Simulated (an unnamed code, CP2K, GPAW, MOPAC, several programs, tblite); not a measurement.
**Many methods on one cell: RbSnI3 (cubic perovskite)**

RbSnI3 (cubic perovskite), relaxed with r2SCAN in the unnamed code, was computed with several methods. Space group Pm-3m (No. 221), cubic; conventional cell a = 6.224 Å, 48.22 Å³ an atom. Around Rb lie 12 I at 4.40 Å; around Sn lie 6 I at 3.11 Å; around I lie 2 Sn at 3.11 Å and 4 Rb at 4.40 Å. All values are calculated for a non-magnetic cell, which may be hypothetical.

```yaml
crystal:
  lattice:
    - [6.22413, 0.00000, 0.00000]
    - [0.00000, 6.22413, 0.00000]
    - [0.00000, 0.00000, 6.22413]
  atoms:
    - { symbol: Rb, position: [0.00000, 0.00000, 0.00000] }
    - { symbol: Sn, position: [0.50000, 0.50000, 0.50000] }
    - { symbol: I, position: [0.50000, 0.50000, 0.00000] }
    - { symbol: I, position: [0.50000, 0.00000, 0.50000] }
    - { symbol: I, position: [0.00000, 0.50000, 0.50000] }
```

Gaps and times are for a single point on this cell; volume and bulk modulus come from each method's own relaxation or energy curve at fixed shape. Times are rough, from shared hosts (Arm Neoverse V2), and each method has its own mesh and cell size. GFN1-xTB (tblite): levels, charges or heat of formation failed a check of plausibility, so no values are given. A star marks a curve whose lowest point is an end point. PM6 (MOPAC), PM7 (MOPAC), GFN1-xTB (tblite), GFN2-xTB (tblite) treat a cluster of cells at its zone centre, which samples few k points: where these miss a band edge, the gap comes out too large for that reason alone. Gaps from k meshes are read at a limited set of points (mesh, symmetry points, PBE's band edges), so each method's own least gap may be somewhat smaller. xTB and the PM methods were fitted mostly to molecules, and can miss a solid's gap by electronvolts. Minimal bases can be far off for gaps. GLLB-SC's gap includes the derivative discontinuity. d marks a direct gap, i an indirect one (no mark: not told apart), a dash a value that wasn't computed or didn't pass its checks.

```json
{"method": "GFN1-xTB (tblite)", "kind": "tight binding", "gap (eV)": "–", "own volume (Å³/atom)": "–", "bulk modulus (GPa)": "–", "atoms computed": "40", "processor time": "–"}
{"method": "PM7 (MOPAC)", "kind": "semi-empirical", "gap (eV)": "6.13", "own volume (Å³/atom)": "46.12", "bulk modulus (GPa)": "62", "atoms computed": "40", "processor time": "–"}
{"method": "light PBE (260 eV, its own mesh)", "kind": "light plane-wave", "gap (eV)": "0.30 d", "own volume (Å³/atom)": "–", "bulk modulus (GPa)": "–", "atoms computed": "5", "processor time": "2.1 s"}
{"method": "GFN2-xTB (tblite)", "kind": "tight binding", "gap (eV)": "3.77", "own volume (Å³/atom)": "–", "bulk modulus (GPa)": "–", "atoms computed": "40", "processor time": "–"}
{"method": "PM6 (MOPAC)", "kind": "semi-empirical", "gap (eV)": "3.29", "own volume (Å³/atom)": "–", "bulk modulus (GPa)": "–", "atoms computed": "40", "processor time": "–"}
{"method": "PBE/SZV (CP2K)", "kind": "small basis", "gap (eV)": "0.39 d", "own volume (Å³/atom)": "53.47*", "bulk modulus (GPa)": "–", "atoms computed": "5", "processor time": "–"}
{"method": "PBE", "kind": "semilocal", "gap (eV)": "0.35 d", "own volume (Å³/atom)": "49.46", "bulk modulus (GPa)": "15", "atoms computed": "5", "processor time": "6.9 s"}
{"method": "PBE/DZVP (CP2K)", "kind": "small basis", "gap (eV)": "0.31 d", "own volume (Å³/atom)": "49.60", "bulk modulus (GPa)": "15", "atoms computed": "5", "processor time": "–"}
{"method": "r2SCAN", "kind": "semilocal", "gap (eV)": "0.47 d", "own volume (Å³/atom)": "48.22", "bulk modulus (GPa)": "17", "atoms computed": "5", "processor time": "16 s"}
{"method": "GLLB-SC (GPAW)", "kind": "model potential", "gap (eV)": "0.73", "own volume (Å³/atom)": "–", "bulk modulus (GPa)": "–", "atoms computed": "5", "processor time": "–"}
```

Against r2SCAN (0.47 eV) the nearest gap at the points sampled is that of PBE/SZV (CP2K) (-0.08 eV) and the farthest that of PM7 (MOPAC) (+5.67 eV). r2SCAN is only a yardstick of convenience: semilocal gaps usually lie below measured ones, which GLLB-SC and hybrids aim to mend.

Volumes against r2SCAN's: PM7 (MOPAC) -4.4 %, PBE +2.6 %, PBE/DZVP (CP2K) +2.9 %.

No spin-orbit coupling is included; it can move band edges with weight on the heavy atoms by tenths of an eV.
